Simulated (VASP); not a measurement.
A run of VASP 6.6.1 is set up as follows.

Contents of INCAR:

```
PREC = Accurate
ENCUT = 600
EDIFF = 1E-6
ISMEAR = 1
SIGMA = 0.1
LREAL = False
LASPH = True
NELM = 60
ALGO = Normal
ISIF = 3
LWAVE = False
LCHARG = False
METAGGA = R2SCAN
LMIXTAU = True
IVDW = 12
VDW_S6 = 1.0
VDW_S8 = 0.78981345
VDW_A1 = 0.49484001
VDW_A2 = 5.73083694
IBRION = 2
NSW = 60
EDIFFG = -0.01
```

File KPOINTS:

```
regular mesh
0
Gamma
  9 9 9
```

POSCAR

```
ScCu
1.0
    0.0000000000      2.4885374400      2.4885374400
    2.4885374400      0.0000000000      2.4885374400
    2.4885374400      2.4885374400      0.0000000000
Sc Cu
1 1
Direct
    0.0000000000      0.0000000000      0.0000000000
    0.5000000000      0.5000000000      0.5000000000
```

Potentials or basis: VASP PAW PBE potentials, release 64 (Sc_sv, Cu).

The run is started by

```console
$ cat potpaw_PBE.64/Sc_sv/POTCAR potpaw_PBE.64/Cu/POTCAR > POTCAR
$ mpirun -np 1 vasp_std > vasp.out
```

(1) Estimate the dispersion energy per atom.

(2) Estimate the space group after relaxing (to 0.05 Å).

(3) Predict the relaxed cell.

(4) Predict the relaxed volume.

## Answers

(1) -0.206 eV.

(2) Fm-3m (No. 225).

(3) a = 3.757 Å, b = 3.757 Å, c = 3.757 Å, α = 60.00°, β = 60.00°, γ = 60.00°.

(4) 18.75 Å³/atom.

Caveat: the volume moved by over 15 % at a fixed basis, so the end points are rough; the PAW data sets were made with another functional, which shifts forces and pressure a little; pairwise dispersion overbinds metals, which lowers pressure and volume.

Cost: the r2SCAN+D3(BJ) cell relaxation behind this (2 atoms in its input) needed 3 min of wall time on one MPI rank of Intel Xeon Platinum 8488C (Sapphire Rapids). The host was shared with other jobs, which can slow a run.
